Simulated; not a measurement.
# Li started on a Zn site next to Zn started in the widest void in wurtzite ZnO, 97 atoms, charge +1

All numbers come from an electronic-structure code (PAW, plane waves, no spin–orbit coupling) at the single k point (¼, ¼, ¼) without its symmetry partners. The atoms were relaxed with PBEsol in a fixed cell; other functionals are single points on those atoms unless said otherwise. The valence top and gap of the host come from its small cell on a dense mesh, with the band extrema sought between the mesh points, lined up by the mean potential, PBEsol gap 0.70 eV, HSE06 gap 2.53 eV, r²SCAN gap 1.24 eV. The charge correction uses an assumed dielectric constant of 8.3.

Cell: a = 9.690 Å, b = 11.189 Å, c = 10.429 Å, α = 90.00°, β = 90.00°, γ = 90.00°.

Nearest atoms after relaxation, from the placed atom (for vacancies from the middle of the vacant sites): O at 1.79 Å, O at 1.85 Å, O at 2.03 Å, O at 2.03 Å, Zn at 2.19 Å, Zn at 2.34 Å, Zn at 2.47 Å, Zn at 2.47 Å.

Chemical potentials μ are those of reference phases of the elements at zero temperature by the same functional (the usual solids, diamond for C, grey Sn, and the molecules H2, N2, O2, F2, Cl2, Br2 and S8).

```
functional  E(defect) − E(host) − Σ nμ + q·E_VBM (eV)  monopole (eV)  alignment (eV)  formation energy at E_F = VBM (eV)  moment (μB)             wall time, shared host
    PBEsol                                      -1.35           0.24           -0.04                               -1.15  0 (no spin)  22 s on NVIDIA GB300 (relaxation)
     HSE06                                      -2.25           0.24           -0.02                               -2.03  0 (no spin)               58 s on NVIDIA GB300
    r²SCAN                                      -1.49           0.24           -0.03                               -1.28  0 (no spin)              7.8 s on NVIDIA GB300
```

HSE06 one-electron levels near the gap (the ten most localised at most), from the host's valence top, not corrected for the charge's images:

```
level (eV)  spin  filling  atoms sharing it  element of the atom with most weight
     -0.29  both     2.00              72.0                                spread
     -0.27  both     2.00              70.4                                spread
     -0.09  both     2.00              64.5                                spread
     -0.02  both     2.00              71.9                                spread
```

r²SCAN one-electron levels near the gap (the ten most localised at most), from the host's valence top, not corrected for the charge's images:

```
level (eV)  spin  filling  atoms sharing it  element of the atom with most weight
     -0.26  both     2.00              80.9                                spread
     -0.24  both     2.00              77.4                                spread
     -0.08  both     2.00              71.2                                spread
     -0.01  both     2.00              78.6                                spread
```

All elements are taken at their own reference at once; growth conditions shift these energies, within the limits that competing phases set.

One k point and a cell of this size can leave errors of several tenths of an eV in such numbers.

The positive charge fits a simple ionic count: lithium on a zinc site is a single acceptor, interstitial zinc a double donor, and together they leave one net positive charge with no unpaired electron required. The listed states are filled and spread over much of the cell, which suggests host valence bands of mainly oxygen 2p character rather than a hole trapped beside lithium.

The zinc removed and the zinc added cancel, so the defect has the composition of the host plus one lithium atom, the same as a lithium interstitial. Its formation energy therefore depends explicitly on the lithium potential but not on that of zinc. The negative values, from -1.15 eV in PBEsol to -2.03 eV in HSE06, point to strong compensation of holes under very lithium-rich conditions with the Fermi level at the valence top. The energy falls as the host gap widens across the three functionals, probably in part because the valence top lies deeper. Whether the pair is bound, or favoured over a simple lithium interstitial, remains open.
